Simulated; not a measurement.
# VN: the cost of one run

Computed with an electronic-structure code (reference: DFT r2SCAN, plane waves, PAW, scalar-relativistic, collinear spin, unless a step's input says otherwise).

1 further run of the same task is left out (set aside as unsound or not needed).

## 1. Starting point

Symmetry: Fm-3m, No. 225, cubic system. The conventional cell has a = 4.172 Å, b = 4.172 Å, c = 4.172 Å, α = 90.00°, β = 90.00°, γ = 90.00°. V (site symmetry m-3m) has 6 N at 2.09 Å as nearest neighbours. Around N (site symmetry m-3m) lie 6 V at 2.09 Å.

As a file:

```
CELL_PARAMETERS angstrom
2.08585 2.08585 4.17170
-2.08585 2.08585 0.00000
2.08585 2.08585 0.00000
ATOMIC_POSITIONS crystal
V 0.00000 0.00000 0.00000
V 0.50000 0.50000 0.00000
N 0.00000 0.50000 0.50000
N 0.50000 0.00000 0.50000
```

## 2. The reference run

Input file input.yaml:

```yaml
crystal:
  lattice:
    - [2.08585, 2.08585, 4.1717]
    - [-2.08585, 2.08585, 0.0]
    - [2.08585, 2.08585, 0.0]
  atoms:
    - { symbol: V, position: [0.0, 0.0, 0.0], spin: -1.1 }
    - { symbol: V, position: [0.5, 0.5, 0.0], spin: 1.1 }
    - { symbol: "N", position: [0.0, 0.5, 0.5] }
    - { symbol: "N", position: [0.5, 0.0, 0.5] }
kpoints:
  mp_grid: { grid: [7, 7, 7], shift: [0, 0, 0] }
magnetization:
  spin_polarized: true
scf:
  occupations: { method: fermi_dirac }
hamiltonian:
  pseudopotentials: { kind: paw }
  xc: r2scan
basis:
  ecutwfc: 500
output:
  forces: true
  stress: true
  eigenvalues: true
```

Started as:

```
$ dft run input.yaml --threads 1 --pin off --max-ram 2560MiB --backend cpu --events-out ev --progress --plain --runs-dir out
```

**Question.** How long does this run take on 1 thread of Intel Xeon Platinum 8375C at 2.90GHz (Ice Lake), shared host, and how much memory does it need?

About 13 s, with a peak of 0.55 GiB.
